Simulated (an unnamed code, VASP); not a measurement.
## Fe: VASP beside the unnamed code

```xyz
1
Lattice="2.3343 0.0000 0.0000 0.0000 2.3343 0.0000 0.0000 0.0000 2.3343" Properties=species:S:1:pos:R:3 pbc="T T T"
Fe    0.0000    0.0000    0.0000
```

The cell was built by a generator and needn't be a form met in nature.

Alike in both runs: task relaxation of cell and atoms; functional revPBE; k mesh 13 × 13 × 13; occupations fermi-dirac, width 0.1 eV; no spin polarisation.

|  | VASP | unnamed code |
| --- | --- | --- |
| version | VASP 6.6.1 | unnamed code |
| potentials or method | VASP PAW PBE potentials, release 64 (Fe) | plane waves (420 eV) with PAW, scalar-relativistic |
| plane-wave cutoff (eV) | 600 | 420 |
| valence electrons in the cell | 8 | 16 |

VASP gave:

* relaxed volume (Å³/atom): 11.85
* relaxed cell length with the largest relative difference (Å): 2.280
* energy change over the relaxation (meV/atom): -34

Q: Estimate the unnamed code's values.

A: Relaxed volume (Å³/atom): 11.89; relaxed cell length with the largest relative difference (Å): 2.283; energy change over the relaxation (meV/atom): -30.

The two sets of potentials don't hold the same shells in valence.

Caveats: the PAW data sets were made with another functional, which shifts forces and pressure a little (VASP); the run has no spin polarisation. Spin polarisation is off, so any magnetic state and its effect on volume and gap are missing.

Cost of the runs:

|  | VASP | unnamed code |
| --- | --- | --- |
| wall time | not given | 2.2 s |
| run on | 1 core | 2 threads |
| processor | Intel Xeon Platinum 8488C (Sapphire Rapids) | Arm Neoverse V2 |
| launch command | `mpirun -np 1 vasp_std > vasp.out` | not recorded |

Each run was timed once on a shared host, so it is rough. The unnamed code's time covers its whole relaxation, of 5 steps. The unnamed code was a development build.
